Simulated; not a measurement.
**GdIn (CsCl type): a single-point run**

Wanted: a converged single-point run for GdIn (CsCl type), and a check of what comes out. The structure is shown as the input types it.

Program: an electronic-structure code. Level of theory: DFT PBE+U, scalar-relativistic, plane waves, PAW. These are calculated values, not measurements.

**1. The system as given**

It takes space group Pm-3m (No. 221, cubic). Conventional cell: a = 3.830 Å, b = 3.830 Å, c = 3.830 Å, α = 90.00°, β = 90.00°, γ = 90.00°. Gd (site symmetry m-3m) is surrounded by 8 In at 3.32 Å. Around In (site symmetry m-3m) lie 8 Gd at 3.32 Å.

Structure file:

```xyz
2
Lattice="3.8300 0.0000 0.0000 0.0000 3.8300 0.0000 0.0000 0.0000 3.8300" Properties=species:S:1:pos:R:3 pbc="T T T"
Gd    0.0000    0.0000    0.0000
In    1.9150    1.9150    1.9150
```

**2. The run**

input.yaml reads:

```yaml
crystal:
  lattice:
    - [3.829998023, 0.0, 0.0]
    - [0.0, 3.829998023, 0.0]
    - [0.0, 0.0, 3.829998023]
  atoms:
    - { symbol: Gd, position: [0.0, 0.0, 0.0], spin: 7.0 }
    - { symbol: In, position: [0.5, 0.5, 0.5] }
basis:
  ecutwfc: "120 eV"
  ecutrho_ratio: 4
kpoints:
  mp_grid: { grid: [8, 8, 8] }
hamiltonian:
  xc: pbe
  hubbard: { sites: [{ species: Gd, l: f, u_eff: 5.0 }] }
scf:
  occupations: { method: gaussian, width: 0.05 }
  max_iter: 60
output:
  forces: true
  stress: true
magnetization:
  spin_polarized: true
```

On the command line:

```sh
> dft run input.yaml --threads 4 --pin off --max-ram 9216MiB --backend cpu --events-out ev --progress --plain --runs-dir out
```

What it wrote (excerpt; [...] marks lines left out):

```text
Warning: basis.ecutwfc = 120 eV is below the records' recommended 420 eV, and the density's cutoff is lower with it unless basis.ecutrho_ratio is high enough to keep the records' density cutoff: compare with a run at a higher cutoff
Warning: basis.ecutrho_ratio = 4 (ecutrho = 480 eV) is below the records' recommended 1680 eV
Warning: RAYON_NUM_THREADS=4 ignored (pool sized by the plan → 4); use --threads N
Gd: projections on atomic orbitals take those of the free atom [Kr 4d10] 4f7 5s2 5p6 5d1 6s2, of charge +0.00 (hamiltonian.pseudopotentials.projection_atoms); the dataset's partial waves leave at most 2.5e-4 of an orbital's norm unspanned inside its sphere
In: projections on atomic orbitals take those of the free atom [Kr] 4d10 5s2 5p1, of charge +0.00 (hamiltonian.pseudopotentials.projection_atoms); the dataset's partial waves leave at most 3.8e-6 of an orbital's norm unspanned inside its sphere
[...]
Pseudopotentials: kind: paw
Pseudopotential: Gd, paw, valence charge 18, recommended cutoff 420 eV (normal), Gd.paw
Pseudopotential: In, paw, valence charge 13, recommended cutoff 420 eV (normal), In.paw
Functional definition: PBE
[...]
Crystal: 2 atoms, lattice volume = 56.182 Å³
Basis set: ecut = 120 eV, 171 PW (Γ), exchange–correlation on 30×30×30 points (8 copies of the dense FFT grid, shifted against one another)
Bands: 23, of which v1, the nominal top of the filled ones, is band 16 counted from 1 (15 counted from 0)
Symmetry: 48 space group operations
Space group: Pm-3m (ITA 221), of the structure as read, at distance tolerance 3.8e-5 Å
Magnetic group: BNS 221.92 (UNI 1594), of the structure as read, at distance tolerance 3.8e-5 Å
k-points: 35 of 512
[...]
Starting moments: Σ|m| = 7 μB on 1 of 2 sites
[...]
spin=Collinear: Resta preconditioning applied to the charge; magnetization (m = ρ↑ − ρ↓) channel mixes plain (no charge-response kernel on spin).
[...]
SCF iter   5: F=-14623.518788 eV  HF=-14623.518788 eV  |F-HF|=1.29e-10  |Δ(HF+E_count)|=  5.44e-10  Δρ=2.76e-7 (↑2.76e-7 ↓2.71e-7)  dr2=1.78e-10  dr2_m=9.48e-12  M=-0.000 μB ∫|m|=0.000 μB  ethr=4.04e-11  ⟨swp⟩=1.0  Hψ=9000  notcnv=0
an SCF along what the orbitals of the run's state read of its open shells (or to have them read: on a GPU, or by another smearing), with 40 of the crystal's symmetry operations given up (90 k-points in place of 35), reached no lower state that the run goes on to. This is no proof of a minimum
WARN: the starting moments were not kept: the SCF closed with an absolute magnetisation of 2.8e-6 μB, where they sum to 7 μB in size (1 site). That is at most 0.1 of that sum. Measured as dr2_m measures the in/out step, that magnetisation stands 6.1e-12 eV from none, at or under the [...]
SCF converged after 47 iterations
Magnetization: -0.0000 μB (15.5000 up, 15.5000 down)
Absolute magnetization: 0.0000 μB (∫|ρ↑−ρ↓|, with the PAW one-centre terms)
Spin contamination: 0.0000 ħ² per cell (⟨S²⟩ above its minimum at these occupations)
Per-site moments (μB) at R_I (Å): [(-2.3279378895210196e-6, 1.368211178549398), (2.2314758005025274e-7, 1.368211178549398)]
Free energy (F): -14623.518788 eV
[...]
E sigma→0 (E₀):  -14623.518074 eV
Entropy (-TS):   -0.001428 eV (-0.714 meV/atom)
Fermi energy:    11.450273 eV
[...]
--- Forces (eV/Å), atoms counted from 1 ---
  atom   1  Gd    -0.00000000     0.00000000    -0.00000000
  atom   2  In     0.00000000     0.00000000     0.00000000
[...]
--- Stress (GPa, compression-positive) ---
     -209.209223       0.000000       0.000000
        0.000000    -209.209223       0.000000
        0.000000       0.000000    -209.209223
  P = ⅓ Tr σ = -209.2092 GPa (-2092.092 kbar)
Occupation matrices written to <dir>
```

It took 8 s on 4 threads of Intel Xeon Platinum 8488C (Sapphire Rapids), shared host; peak memory 0.54 GiB.

**3. A second look at the input**

The program finished normally, with warnings (cutoff below recommended, filled band counts differ across k points, seeded moment not kept). It gives a pressure of -209 GPa, which is large.

In the input, basis.ecutwfc is 120 eV. The cutoff lies far under what these potentials need. The potentials' recommended cutoff is 420 eV.

The test: set basis.ecutwfc to 420.

**4. Second run, to compare**

Besides the cure, the input differs in scf.max_iter, scf.lower_state_search, output requests, the start file.

input.yaml, as its differences from that of step 2:

```diff
@@ -9,3 +9,3 @@
 basis:
-  ecutwfc: "120 eV"
+  ecutwfc: 420
   ecutrho_ratio: 4
@@ -18,3 +18,3 @@
   occupations: { method: gaussian, width: 0.05 }
-  max_iter: 60
+  lower_state_search: "off"
 output:
@@ -22,3 +22,12 @@
   stress: true
+  eigenvalues: true
+  populations: true
+  hubbard: { sites: [{ species: Gd, l: f }] }
 magnetization:
   spin_polarized: true
+checkpoint:
+  read: start.run
+  write: ck
+  compress: false
+  write_wavefunctions: false
+  write_every: 100000
```

On the command line:

```sh
> dft run input.yaml --threads 4 --pin off --max-ram 9216MiB --backend cpu --events-out ev --progress --plain --runs-dir out
```

Excerpt of the output:

```text
[...]
Basis set: ecut = 420 eV, 1045 PW (Γ), exchange–correlation on 54×54×54 points (8 copies of the dense FFT grid, shifted against one another)
[...]
Magnetic group: BNS 221.92 (UNI 1594), of the structure as read, at distance tolerance 3.8e-5 Å
k-points: 35 of 512
[...]
SCF iter   1: F=—  HF=-14930.906384 eV  |F-HF|=—  |Δ(HF+E_count)|=         —  Δρ=2.52e-3 (↑2.52e-3 ↓9.50e-4)  dr2=8.50e-3  dr2_m=4.47e-4  M=7.368 μB ∫|m|=7.468 μB  β_m=0.30  ethr=2.67e-5  ⟨swp⟩=2.0  Hψ=8960  notcnv=0
preconditioner: auto → Kerker (q_TF=auto, 2.471 Å⁻¹)  [metal: Δε(μ)=0.013 eV  Ē_g=14.209 eV  σ=0.050 eV  W_gap=0.14  n_scr=18 (ndim 8)  ℏωp=26.7 eV  f_vac=0.000  D(μ)=1.59/eV (n_scr^D=6)]
[...]
SCF iter   2: F=—  HF=-14930.906232 eV  |F-HF|=—  |Δ(HF+E_count)|=   1.52e-4  Δρ=1.98e-3 (↑1.98e-3 ↓7.86e-4)  dr2=5.63e-3  dr2_m=2.54e-4  M=7.369 μB ∫|m|=7.471 μB  β_m=0.58  ethr=2.67e-5  ⟨swp⟩=1.0  Hψ=1610  notcnv=0
[...]
SCF iter   7: F=-14930.905725 eV  HF=-14930.905725 eV  |F-HF|=1.10e-7  |Δ(HF+E_count)|=   9.50e-7  Δρ=8.61e-6 (↑8.61e-6 ↓7.76e-6)  dr2=6.70e-9  dr2_m=3.29e-8  M=7.370 μB ∫|m|=7.476 μB  β_m=0.97  ethr=3.23e-10  ⟨swp⟩=6.4  Hψ=7379  notcnv=0
SCF iter   8: F=-14930.905725 eV  HF=-14930.905725 eV  |F-HF|=8.93e-9  |Δ(HF+E_count)|=   2.87e-7  Δρ=2.92e-6 (↑2.92e-6 ↓2.57e-6)  dr2=2.87e-9  dr2_m=3.33e-9  M=7.369 μB ∫|m|=7.475 μB  ethr=2.16e-11  ⟨swp⟩=2.1  Hψ=5897  notcnv=0
[...]
SCF converged after 8 iterations
[...]
Magnetization: 7.3694 μB (19.1847 up, 11.8153 down)
[...]
Free energy (F): -14930.905725 eV
[...]
E sigma→0 (E₀):  -14930.904783 eV
[...]
Fermi energy:    12.260776 eV
[...]
  P = ⅓ Tr σ = -0.7203 GPa (-7.203 kbar)
[...]
```

Wall time 1.9 s (4 threads of Intel Xeon Platinum 8488C (Sapphire Rapids), shared host); peak memory 0.52 GiB.

| run | ending | energy change | pressure (GPa) | gap (eV) | abs. moment (μB) | force (eV/Å) | cycles | time |
| --- | --- | --- | --- | --- | --- | --- | --- | --- |
| first try | converged | +153.69 eV/atom | -209.2 | 0.00 | 0.00 | 0.00 | 47 | 8 s |
| second try | converged | 0 | -0.7 | 0.00 | 7.47 | 0.00 | - | 1.9 s |

**5. Outcome**

| quantity | value |
| --- | --- |
| first try | converged, 47 SCF cycles |
| fault in the input | cutoff far too low |
| second try | converged, 8 SCF cycles |
| energy (zero set by the potentials) | -14930.9057 eV |
| pressure | -0.72 GPa |
| gap on the mesh | none (metal on this mesh) |
| absolute moment | 7.47 μB |
| largest force | 0.000 eV/Å |

**Reading.** Both runs converge, but the first lies +153.69 eV/atom from the second; on mending, the pressure goes from -209.2 to -0.7 GPa, the absolute moment goes from 0.00 to 7.47 μB. The second, on usual settings, is the one to trust of the two, though its own convergence isn't tested here.
